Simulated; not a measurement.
Crystal: Te2Os.

```
Os Te
1.0
     0.00000    3.35547    3.35547
     3.35547    0.00000    3.35547
     3.35547    3.35547    0.00000
Os Te
1 2
Direct
  0.00000 0.00000 0.00000
  0.25000 0.25000 0.25000
  0.75000 0.75000 0.75000
```

The cell comes from a database or a generator and needn't be the stable form of this composition.

Program: an electronic-structure code. Alike in all runs: potentials or basis built-in PAW; no spin polarisation; cell as given; k mesh 7 × 7 × 7; cutoff (eV) 420; smearing fermi-dirac 0.05 eV.

Q: Order these runs on this cell by their pressure, lowest first.
A. level BLYP; points for each segment of the path 14
B. level LDA; points for each segment of the path 14
C. level PBEsol; points for each segment of the path 14
D. level PBE
E. level RPBE; points for each segment of the path 14

A: B (-13.5 GPa), C (-11.8 GPa), D (-7.7 GPa), E (-5.9 GPa), A (-1.0 GPa).

Caveats: the PAW data sets come from PBE, with cores solved anew for the run's functional, which leaves a small shift of forces and pressure (some runs).

Timing: 5 timed runs behind this (inputs of 3 atoms) needed 1.8 to 7.7 s of wall time each (median 5 s), on 2 threads of Arm Neoverse V1. Of these: PBE single point, 1.8 s; BLYP band structure, 7.7 s. Each time covers all that its run computed. The hosts were shared with other jobs. The program was a development build.
